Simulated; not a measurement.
AlGaP2 as one 4-atom ordering (R3m) on the zincblende lattice at its r2SCAN geometry, run in a plane-wave code at 3 levels of theory. Values at 0 K without nuclear motion; spin polarisation is off, and the phase may be a hypothetical one.

The r2SCAN input:
```yaml
crystal:
  lattice:
    - [1.9325469237, 1.1157564866, 6.3113311554]
    - [-1.9325469237, 1.1157564866, 6.3113311554]
    - [0.0, -2.2315129732, 6.3113311554]
  atoms:
    - { symbol: Al, position: [1.0001862371, 0.0001862371, 0.0001862371] }
    - { symbol: Ga, position: [0.4998881663, 0.4998881663, 0.4998881663] }
    - { symbol: P, position: [0.3749047525, 0.3749047525, 0.3749047525] }
    - { symbol: P, position: [0.8750208441, 0.8750208441, 0.8750208441] }
kpoints:
  mp_grid: { grid: [8, 8, 8] }
  band_path:
    path:
      - [0.0, 0.0, 0.0]
      - [-0.5, -0.5, -0.5]
      - [-0.5, -0.1875022491, -0.8124977509]
      - [-0.1875022491, 0.1875022491, -0.5]
      - [0.0, 0.0, -0.5]
      - [0.0, 0.3437511246, -0.3437511246]
      - [-0.3437511246, 0.0, -0.6562488754]
      - [-0.5, 0.0, -0.5]
      - [0.065104, -0.46875, -0.46875]
    npoints: 1
hamiltonian:
  xc: r2scan
scf:
  occupations: { method: fixed }
  n_extra_bands: 5
output:
  forces: true
  stress: true
  eigenvalues: true
```

Main results, then, where recorded, the levels near the gap in eV from the Fermi energy (columns number the bands from 0), one row a point of the path (Γ, T, H₂, H₀, L, S₀, S₂, F, (0.065, -0.469, -0.469)):
```
Crystal: 4 atoms, lattice volume = 81.653 Å³
Symmetry: 6 space group operations
Space group: R3m (ITA 160)
```
```
Basis set: ecut = 500 eV, 2093 PW (Γ), FFT grids on a1−a3, a2−a3, a3
k-points: 65 of 512 (time reversal used)
SCF 1 converged in 8 iterations: F = -5851.538671 eV  dr2 = 1.51e-8
Free energy (F): -5851.538671 eV
Fermi energy:    5.836695 eV
--- Forces (eV/Å), atoms counted from 1 ---
  atom   1  Al      0.00000      0.00000    -0.00108
  atom   2  Ga      0.00000      0.00000      0.00233
  atom   3  P       0.00000      0.00000      0.00089
  atom   4  P       0.00000      0.00000    -0.00218
--- Stress (GPa, compression-positive) ---
        0.020871       0.000000       0.000000
        0.000000       0.020871       0.000000
        0.000000       0.000000       0.004681
  P = ⅓ Tr σ = 0.0155 GPa (0.155 kbar)
```
```tsv
band_8	band_9	band_10	band_11	band_12	band_13	band_14	band_15
-1.011	-1.011	-0.025	0.000	0.000	2.293	3.510	4.537
-3.283	-0.750	-0.750	-0.422	-0.422	2.767	3.538	5.224
-5.373	-3.652	-3.558	-1.980	-1.939	2.970	3.489	6.000
-5.373	-3.652	-3.558	-1.980	-1.939	2.970	3.489	6.000
-5.229	-3.141	-2.911	-1.934	-1.795	2.862	3.043	5.504
-5.339	-3.900	-3.392	-2.166	-1.856	2.833	4.350	5.012
-5.339	-3.900	-3.392	-2.166	-1.856	2.833	4.350	5.012
-5.810	-2.492	-2.489	-0.993	-0.988	1.889	2.107	3.004
-5.752	-2.474	-2.472	-1.088	-0.990	1.880	2.201	3.062
```

The r2SCAN gap is indirect, 1.88 eV (Γ to k = (0.065, -0.469, -0.469)), below the direct gap of 2.29 eV at Γ.

Q: Another run on the same cell gave
```
Basis set: ecut = 420 eV, 1617 PW (Γ), FFT grids on a1−a3, a2−a3, a3
k-points: 32 of 216 (time reversal used)
SCF 1 stopped early in 3 iterations: F = -5833.963161 eV  dr2 = 1.23e-4
SCF 2 stopped early in 7 iterations: F = -5836.041139 eV  dr2 = 8.28e-7
hybrid outer 1: dexx = +1.121e-2 eV, tail = 2.55e-5 eV
SCF 3 converged in 6 iterations: F = -5836.040999 eV  dr2 = 3.86e-10
hybrid outer 2: dexx = +7.345e-7 eV, tail = 1.27e-8 eV, Δε = 1.71e-3 eV, ΔF = 2.25e-3 eV/Å
Free energy (F): -5836.040999 eV
Fermi energy:    5.559403 eV
--- Forces (eV/Å), atoms counted from 1 ---
  atom   1  Al      0.00000      0.00000    -0.01964
  atom   2  Ga      0.00000      0.00000      0.01651
  atom   3  P       0.00000      0.00000    -0.03360
  atom   4  P       0.00000      0.00000      0.03670
--- Stress (GPa, compression-positive) ---
        0.304482       0.000000       0.000000
        0.000000       0.304482       0.000000
        0.000000       0.000000       0.198782
  P = ⅓ Tr σ = 0.2692 GPa (2.692 kbar)
```
```tsv
band_8	band_9	band_10	band_11	band_12	band_13	band_14	band_15
-1.060	-1.060	-0.023	0.000	0.000	2.744	3.793	5.111
-3.506	-0.786	-0.786	-0.433	-0.433	3.258	3.910	5.811
-5.762	-3.847	-3.755	-2.057	-2.039	3.435	3.902	6.555
-5.762	-3.847	-3.755	-2.057	-2.039	3.435	3.902	6.555
-5.610	-3.285	-3.073	-2.021	-1.887	3.287	3.483	6.044
-5.727	-4.115	-3.576	-2.260	-1.944	3.273	4.823	5.490
-5.727	-4.115	-3.576	-2.260	-1.944	3.273	4.823	5.490
-6.228	-2.619	-2.614	-1.033	-1.033	2.256	2.577	3.368
-6.166	-2.600	-2.596	-1.132	-1.036	2.258	2.662	3.428
```
Which level of theory and mesh gave it?

A: It is HSE06, judged by the exchange loop and the size of the gap (a near hybrid could fit too), on 6×6×6; the blocks that differ from the first input, but for the band path:
```yaml
kpoints:
  mp_grid: { grid: [6, 6, 6] }
hamiltonian:
  xc: hse06
```
The HSE06 gap is indirect, 2.26 eV (Γ to F), below the direct gap of 2.74 eV at Γ. The mean stress, +0.3 GPa, is small, and the program warns that its thresholds are loose for a hybrid's stress.

Q: In the first input these blocks are replaced (the band path and keys that only write files left aside):
```yaml
kpoints:
  mp_grid: { grid: [6, 6, 6] }
hamiltonian:
  xc: pbe0
```
What comes out?

A:
```
Basis set: ecut = 420 eV, 1617 PW (Γ), FFT grids on a1−a3, a2−a3, a3
k-points: 32 of 216 (time reversal used)
SCF 1 stopped early in 3 iterations: F = -5833.964044 eV  dr2 = 1.30e-4
SCF 2 stopped early in 7 iterations: F = -5836.605874 eV  dr2 = 1.92e-6
hybrid outer 1: dexx = +1.671e-2 eV, tail = 3.03e-5 eV
SCF 3 converged in 6 iterations: F = -5836.605771 eV  dr2 = 4.04e-10
hybrid outer 2: dexx = +1.669e-6 eV, tail = 1.96e-8 eV, Δε = 1.98e-3 eV, ΔF = 5.55e-3 eV/Å
Free energy (F): -5836.605771 eV
Fermi energy:    5.214804 eV
--- Forces (eV/Å), atoms counted from 1 ---
  atom   1  Al      0.00000      0.00000    -0.01867
  atom   2  Ga      0.00000      0.00000      0.01574
  atom   3  P       0.00000      0.00000    -0.02557
  atom   4  P       0.00000      0.00000      0.02852
--- Stress (GPa, compression-positive) ---
        0.118416       0.000000       0.000000
        0.000000       0.118416       0.000000
        0.000000       0.000000       0.020358
  P = ⅓ Tr σ = 0.0857 GPa (0.857 kbar)
```
```tsv
band_8	band_9	band_10	band_11	band_12	band_13	band_14	band_15
-1.079	-1.079	-0.018	0.000	0.000	3.398	4.460	5.806
-3.574	-0.804	-0.804	-0.440	-0.440	3.922	4.588	6.520
-5.848	-3.921	-3.828	-2.089	-2.073	4.114	4.587	7.276
-5.848	-3.921	-3.828	-2.089	-2.073	4.114	4.587	7.276
-5.695	-3.347	-3.133	-2.053	-1.919	3.968	4.163	6.759
-5.812	-4.194	-3.645	-2.300	-1.974	3.950	5.523	6.196
-5.812	-4.194	-3.645	-2.300	-1.974	3.950	5.523	6.196
-6.318	-2.658	-2.650	-1.050	-1.046	2.924	3.242	4.044
-6.255	-2.639	-2.631	-1.146	-1.052	2.925	3.330	4.104
```
PBE0 gives an indirect gap of 2.92 eV, from Γ to F; the least direct gap is 3.40 eV at Γ. The mean stress, +0.1 GPa, is small, and the program warns that its thresholds are loose for a hybrid's stress.

The hybrids run on coarser meshes, which limits their stresses and small splittings of levels.

Totals of different functionals can't be compared.

Wall time of the runs with 4 atoms in the input: PBE band structure, 17 s; r2SCAN single point, 31 s; PBE relaxation, 78 s; r2SCAN relaxation, 78 s; PBE0 single point, 8.5 min; HSE06 single point, 8.6 min. They ran on 2 threads of Arm Neoverse N1. Launch command: `dft run input.yaml --threads 2 --pin off --max-ram 2211MiB --backend cpu --events-out ev --progress --plain --runs-dir out`. Each time covers all that its run computed. The hosts were shared with other jobs. The program was a development build.
